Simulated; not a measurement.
## Ca: energy change per atom and pressure against volume scale

Results calculated with an electronic-structure code, not measured. Plane-wave DFT, scalar-relativistic PAW made under PBE with cores redone for the functional, no dispersion; the given relaxed cell is scaled uniformly, energy at zero smearing counts from the unscaled cell, pressure at the given Fermi-Dirac smearing is positive in compression.

The cell before it is scaled or strained (space group P6_3/mmc, No. 194):
```
Ca
1.0
      3.9055     0.0000     0.0000
     -1.9528     3.3823     0.0000
      0.0000     0.0000    12.8101
Ca
4
Direct
  0.00000 0.00000 0.00000
  0.00000 0.00000 0.50000
  0.33333 0.66667 0.25000
  0.66667 0.33333 0.75000
```

Settings of every row: spin polarised no; functional PBE; wave cutoff 420 eV; smearing width 0.1 eV; k mesh 11x11x3.

Atom starting moment: 0 on all atoms.

Limits: the cell comes from a prototype or a list of computed structures and needn't be the stable phase.

| row | volume scale | V (Å³/atom) | energy change per atom (meV) | pressure (GPa) |
| --- | --- | --- | --- | --- |
| 1 | 0.88 | 37.228 | 39.28 | 2.75 |
| 2 | 0.92 | 38.92 | ? | ? |
| 3 | 0.96 | 40.612 | 3.82 | 0.77 |
| 4 | 1.04 | 43.996 | 3.52 | -0.62 |
| 5 | 1.08 | 45.688 | 13.2 | -1.16 |
| 6 | 1.12 | 47.38 | 28.07 | -1.61 |

Question: what energy change per atom and pressure should row 2 give?

Worked fit of energy change per atom. Take u = (V_r/V)^(2/3) − 1 with V_r = 43.996 Å³ an atom, which is twice the finite (Eulerian) strain; such expansions in the strain, on which the Birch-Murnaghan equation of state is built, carry the rest volume and the bulk modulus. The shown rows have u = 0.1178, 0.05481, 0, -0.02484, -0.0482. Least squares give energy change per atom = 3.711 − 268.127 × u + 4844.83 × u² meV; a straight line predicts inner rows, each left out in turn, worse (root mean square 16 against 0.42 meV). The rows lie off it by -0.08, 0.25, -0.19, -0.16, 0.18 (root mean square 0.18 meV). The withheld row has u = 0.08516, so the fit gives 3.711 − 268.127 × (0.08516) + 4844.83 × (0.08516)² = 16.01 meV.

The calculation gave 16.37 meV. The fit lies 0.36 meV (2.2 % of the value, 1 % of the column's range) below it; its largest miss of a shown row is 0.25 meV.

Worked fit of pressure. Take u = (V_r/V)^(2/3) − 1 with V_r = 43.996 Å³ an atom, which is twice the finite (Eulerian) strain; such expansions in the strain, on which the Birch-Murnaghan equation of state is built, carry the rest volume and the bulk modulus. The shown rows have u = 0.1178, 0.05481, 0, -0.02484, -0.0482. Least squares give pressure = −0.624 + 22.798 × u + 49.55 × u² GPa; a straight line predicts inner rows, each left out in turn, worse (root mean square 0.17 against 0.007 GPa). All shown rows lie on it to the printed digit. The pressure vanishes at u = 0.0259, or V = 42.34 Å³ an atom, and there the bulk modulus at fixed shape and fractions is B = −V dP/dV = (2/3)(1 + u) dP/du = 17.3 GPa. Letting shape and atoms relax would as a rule lower it, by much in layered, chain or molecular crystals. The withheld row has u = 0.08516, so the fit gives −0.624 + 22.798 × (0.08516) + 49.55 × (0.08516)² = 1.68 GPa.

The calculation gave 1.68 GPa. The fit meets it to the printed digit.

Time and hardware: 7 timed runs behind this (PBE equation of state; inputs of 4 atoms) took 9.2 to 15 s of wall time each (median 12 s), on one thread of Intel Xeon Platinum 8259CL (Skylake/Cascade Lake). Launch command: `dft run input.yaml --threads 1 --pin off --max-ram 3584MiB --backend cpu --events-out ev --progress --plain --runs-dir out`. The hosts were shared, so the times are rough. The program was a development build.
